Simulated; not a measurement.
## Gradients around a point defect in SiC with Sb replacing Si

Defect: Sb replacing Si, cell charge +1, 48 atoms; a supercell of SiC (wurtzite type, P6_3mc) built from a COD entry, with the ions relaxed around the defect (PBE).

```
Sb Si C
1.0
     6.15200    0.00000    0.00000
    -4.61400    7.99168    0.00000
     0.00000    0.00000   10.09600
Sb Si C
1 23 24
Direct
  0.16720 0.22294 0.00334
  0.16674 0.22234 0.50313
  0.16497 0.55886 0.00269
  0.16556 0.55623 0.50200
  0.16738 0.88524 0.00274
  0.16599 0.88753 0.50199
  0.66655 0.22215 0.00293
  0.66756 0.22338 0.50241
  0.67528 0.56137 0.00261
  0.66917 0.55670 0.50220
  0.65879 0.88306 0.00265
  0.66494 0.88705 0.50217
  0.33590 0.10863 0.25772
  0.33546 0.10931 0.74659
  0.33704 0.44917 0.25767
  0.33653 0.44859 0.74675
  0.33298 0.77748 0.25253
  0.33197 0.77691 0.75107
  0.82691 0.10844 0.25765
  0.82822 0.10895 0.74668
  0.83341 0.44472 0.25267
  0.83343 0.44464 0.75152
  0.83365 0.77803 0.25259
  0.83441 0.77833 0.75141
  0.16680 0.22241 0.20791
  0.16677 0.22244 0.69236
  0.16661 0.55499 0.18999
  0.16502 0.55596 0.68891
  0.16707 0.88939 0.19004
  0.16604 0.88763 0.68888
  0.66633 0.22175 0.19039
  0.66782 0.22368 0.68853
  0.66630 0.55548 0.18994
  0.66953 0.55672 0.68933
  0.66679 0.88909 0.18999
  0.66481 0.88688 0.68927
  0.33400 0.11050 0.44313
  0.34529 0.10167 0.93375
  0.33455 0.44585 0.44331
  0.34886 0.46448 0.93402
  0.33295 0.77750 0.43938
  0.33004 0.77578 0.93914
  0.83153 0.11020 0.44318
  0.80639 0.10060 0.93391
  0.83320 0.44445 0.43943
  0.83212 0.44337 0.94021
  0.83372 0.77807 0.43952
  0.83744 0.78107 0.93976
```

Atoms are numbered from 1 in the order listed; like atoms form one site, named after its first atom.

The defect sits at fractional position (0.1672, 0.2229, 0.0033).

The numbers come from a DFT calculation (r2SCAN, plane waves and PAW, scalar-relativistic, 500 eV cutoff, Γ-centred 4×3×2 k-points, Fermi–Dirac smearing 0.01 eV, cell charge +1).

V_zz is the principal component of the electric field gradient with the largest magnitude, η = (V_xx − V_yy)/V_zz and C_Q = eQV_zz/h.

Moments used: Q(121Sb) = -543.0 mb. A dash for C_Q marks nuclei without such a moment.

The last gradient column comes from a run on the pure host: its own cell of 4 atoms at the same lattice, r2SCAN, 12×12×7 k-points, ions relaxed with PBE. Small differences can come from the two k-meshes.

Task: List the sites by distance from the defect with their parameters.

Result: The run is not spin-polarised.

```json
{"site": "Sb", "atoms alike": "1", "distance (Å)": "0.00", "V_zz (10²¹ V/m²)": "1.75", "η": "0.16", "C_Q (MHz)": "-23.0", "V_zz (η) in the pure host": "Si 0.37 (0.00)"}
{"site": "C38", "atoms alike": "1", "distance (Å)": "2.04", "V_zz (10²¹ V/m²)": "1.96", "η": "0.17", "C_Q (MHz)": "–", "V_zz (η) in the pure host": "0.20 (0.00)"}
{"site": "C44", "atoms alike": "1", "distance (Å)": "2.05", "V_zz (10²¹ V/m²)": "1.97", "η": "0.12", "C_Q (MHz)": "–", "V_zz (η) in the pure host": "0.20 (0.00)"}
{"site": "C40", "atoms alike": "1", "distance (Å)": "2.05", "V_zz (10²¹ V/m²)": "2.04", "η": "0.07", "C_Q (MHz)": "–", "V_zz (η) in the pure host": "0.20 (0.00)"}
{"site": "C25", "atoms alike": "1", "distance (Å)": "2.07", "V_zz (10²¹ V/m²)": "2.23", "η": "0.01", "C_Q (MHz)": "–", "V_zz (η) in the pure host": "0.20 (0.00)"}
{"site": "Si7", "atoms alike": "1", "distance (Å)": "3.08", "V_zz (10²¹ V/m²)": "-0.86", "η": "0.34", "C_Q (MHz)": "–", "V_zz (η) in the pure host": "0.37 (0.00)"}
{"site": "Si3", "atoms alike": "1", "distance (Å)": "3.11", "V_zz (10²¹ V/m²)": "-1.03", "η": "0.30", "C_Q (MHz)": "–", "V_zz (η) in the pure host": "0.37 (0.00)"}
{"site": "Si5", "atoms alike": "1", "distance (Å)": "3.12", "V_zz (10²¹ V/m²)": "-0.87", "η": "0.60", "C_Q (MHz)": "–", "V_zz (η) in the pure host": "0.37 (0.00)"}
{"site": "Si9", "atoms alike": "1", "distance (Å)": "3.12", "V_zz (10²¹ V/m²)": "-0.80", "η": "0.43", "C_Q (MHz)": "–", "V_zz (η) in the pure host": "0.37 (0.00)"}
{"site": "Si12", "atoms alike": "1", "distance (Å)": "5.91", "V_zz (10²¹ V/m²)": "0.33", "η": "0.66", "C_Q (MHz)": "–", "V_zz (η) in the pure host": "0.37 (0.00)"}
{"site": "C41", "atoms alike": "1", "distance (Å)": "6.43", "V_zz (10²¹ V/m²)": "0.23", "η": "0.19", "C_Q (MHz)": "–", "V_zz (η) in the pure host": "0.20 (0.00)"}
```

The nearest sites are listed, then the nearest (where missing) and the farthest of each element: 11 of 48 sites, with |V_zz| up to 1.60 on the others.

Against the pure host, among the host's own atoms, the gradient tensor moves most on C40 at 2.05 Å, by 2.09 along its most changed direction (V_zz from 0.20 to 2.04, now along another axis); on C41, the farthest listed (6.43 Å), it moves by 0.04. On C38, C44, C40, Si7, Si3, Si5 and Si9 the largest value lies along another axis than in the host, so the two V_zz can't be compared directly.

The impurity has 4 C at 2.04–2.07 Å.

The defect repeats with the cell of 48 atoms, so it feels its images. Si7, Si12 and C41 lie about as near to a second image as to the first, so V_zz and η there (zeros too) aren't those beside a lone defect. The shape of the repeated cell lowers the symmetry of the defect's site from 3m to 1, so η and the spread among like neighbours partly reflect the cell. A uniform background compensates the cell's charge. Without spin–orbit coupling (the program notes it for Sb) the gradients can shift by some per cent, and by up to a factor of two, as the program warns. With these PAW files V_zz is typically within 2 to 3 % of all-electron values, but misses above 10 % occur on Sb. The cell keeps the host's lattice, and with the defect in it the r2SCAN pressure is 6 GPa (in a charged cell this depends on the convention for the mean potential).

Cost: of two timed runs behind this (inputs of 4 to 48 atoms), the shorter took 21 s of wall time and the longer 7.6 min, on one thread of Arm Neoverse N1 or Arm Neoverse V1. Launch command: `dft run input.yaml --threads 1 --pin off --max-ram 3072MiB --backend cpu --events-out ev --progress --plain --runs-dir out`. The machines were shared with other jobs. The program was a development build.
